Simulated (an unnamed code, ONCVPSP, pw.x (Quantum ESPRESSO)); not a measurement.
**Os: does the ONCV potential hold in the solid?**

ONCVPSP 4.0.1.1 (patched build) input, shortened (lines: element, Z, core and valence counts, functional; n l f; lmax; l rc ep ncon nbas qcut; lloc lpopt rc5 dvloc0; l nproj debl; icmod fcfact rcfact), PBE, scalar-relativistic:

```
  Os 76.00   10    4        4      upf
    1    0    2.00
    2    0    2.00
    2    1    6.00
    3    0    2.00
    3    1    6.00
    3    2   10.00
    4    0    2.00
    4    1    6.00
    4    2   10.00
    4    3   14.00
    5    0    2.00
    5    1    6.00
    5    2    6.00
    6    0    2.00
    2
    0    1.70    0.00    4    8    5.70
    1    1.75    0.00    4    8    8.40
    2    2.30    0.00    4    8    6.10
    4    1    1.35    0.00
    0    2    2.90
    1    2    2.30
    2    2    3.50
    3    7.30    1.30
```

Atomic tests: cutoffs needed: 19 Ha and 35 Ha (the cutoffs (Ha) at which the residual kinetic energy of the hardest occupied pseudo-wave falls to 1 and 0.1 mHa per electron); ghost test: no bound ghost flagged; no localised positive-energy state flagged; largest excitation error: -20 meV (all-electron minus pseudo) for 5s2 5p6 5d5 6s0, out of 4 test configurations.

Crystal test: diamond Os in pw.x 7.5, no spin, 8³ k-points, Fermi–Dirac smearing 0.01 Ry, cutoffs 80/320 Ry. The reference is all-electron LAPW (unnamed code) with the same functional, mesh and smearing; V0 and B0 come from Birch–Murnaghan fits to the pressures at five volumes. Errors are pseudo minus all-electron; Δ is the rms difference of the E(V) curves that follow from these fits, minima aligned, over ±6 % about the mean V0. Mesh and smearing are coarse, so the numbers serve the comparison and aren't converged zero-temperature values; the lattice is a test structure that the element need not adopt.

```
V (Å³/atom)  P all-electron (GPa)  P pseudo (GPa)
     20.307                 12.77           10.32
     20.842                  6.37            4.16
     21.376                  0.80           -1.19
     21.910                 -4.04           -5.83
     22.445                 -8.25           -9.88
```

All-electron: a0 = 5.558 Å (V0 = 21.46 Å³/atom), B0 = 203.7 GPa.

Pseudopotential: mean pressure error (GPa): -2.01; a0 (Å): 5.540; a0 error (%): -0.32; B0 error (%): +0.5; Δ (meV/atom): 9.4.

Q: At the middle volume, how do free energy and pressure move when the wave cutoff is lowered (ecutrho kept at four times it)?

A:

| cutoff (Ry) | shift of F (meV/atom) | shift of P (GPa) |
| --- | --- | --- |
| 36 | +228.2 | -3.83 |
| 48 | +41.6 | -1.72 |
| 64 | +3.1 | -0.03 |

The run at the middle volume (29 k-points, 9 iterations) took about 49 s on one core of a shared host (Neoverse-V1, 64 threads, 503 GiB, load 9).
